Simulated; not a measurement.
Elements on the sites of an ideal fcc lattice, at a guessed lattice constant:

```yaml
crystal:
  lattice:
    - [-3.79371, 3.79371, -3.79371]
    - [3.79371, 3.79371, 3.79371]
    - [3.79371, -3.79371, -3.79371]
  atoms:
    - { symbol: Cu, position: [0.25000, 0.00000, 0.75000] }
    - { symbol: Cu, position: [0.00000, 0.25000, 0.75000] }
    - { symbol: Cu, position: [0.75000, 0.50000, 0.75000] }
    - { symbol: Cu, position: [0.25000, 0.25000, 0.50000] }
    - { symbol: Cu, position: [0.50000, 0.75000, 0.75000] }
    - { symbol: Cu, position: [0.00000, 0.50000, 0.50000] }
    - { symbol: Cu, position: [0.75000, 0.75000, 0.50000] }
    - { symbol: Cu, position: [0.50000, 0.50000, 0.00000] }
    - { symbol: Pd, position: [0.50000, 0.00000, 0.50000] }
    - { symbol: Pd, position: [0.75000, 0.00000, 0.25000] }
    - { symbol: Pd, position: [0.50000, 0.25000, 0.25000] }
    - { symbol: Pd, position: [0.00000, 0.00000, 0.00000] }
    - { symbol: Pd, position: [0.25000, 0.50000, 0.25000] }
    - { symbol: Pd, position: [0.00000, 0.75000, 0.25000] }
    - { symbol: Pd, position: [0.75000, 0.25000, 0.00000] }
    - { symbol: Pd, position: [0.25000, 0.75000, 0.00000] }
```

Cell and atoms were relaxed without symmetry on coarser meshes and computed once more. Theory: DFT PBE, scalar-relativistic, plane waves, PAW.

Plane waves to 420 eV, a k mesh through Γ of 5×6×6 on the computed 16-atom cell and Gaussian smearing (0.10 eV); no spin polarisation.

The relaxation ran on 3×3×3 k points with a smearing of 0.1 eV, from sites shaken by 0.02 Å.

Question: What does the relaxation give?

Answer: A volume of 13.80 Å³/atom and no gap on the mesh. It lies 0.08 eV/atom below the elements' standard states (static lattices, no corrections for gases). The atoms leave their sites by 0.05 Å (root mean square) and 0.10 Å at most, and the cell stretches by up to 0.7 % at fixed volume.

```
Cu Pd
1.0
    -3.83532    3.78102   -3.83611
     3.83623    3.78067    3.83486
     3.80633   -3.77976   -3.80587
Cu Pd
8 8
Direct
  0.24790 0.00243 0.74603
  0.00538 0.24931 0.74551
  0.74556 0.50011 0.74608
  0.25478 0.25603 0.50888
  0.49822 0.74209 0.74555
  0.00157 0.50079 0.50046
  0.75157 0.75030 0.50001
  0.49617 0.49678 0.99099
  0.50265 0.00269 0.50350
  0.75719 0.00357 0.25519
  0.50707 0.26115 0.25552
  0.99232 0.99088 0.98122
  0.25349 0.49985 0.25510
  0.99627 0.75034 0.25547
  0.74408 0.24976 0.99190
  0.24415 0.73723 0.97941
```

Cost: 2 runs of about 12 core-minutes in all (earlier runs that led there not counted), on Intel Xeon Platinum 8488C (Sapphire Rapids) (shared hosts).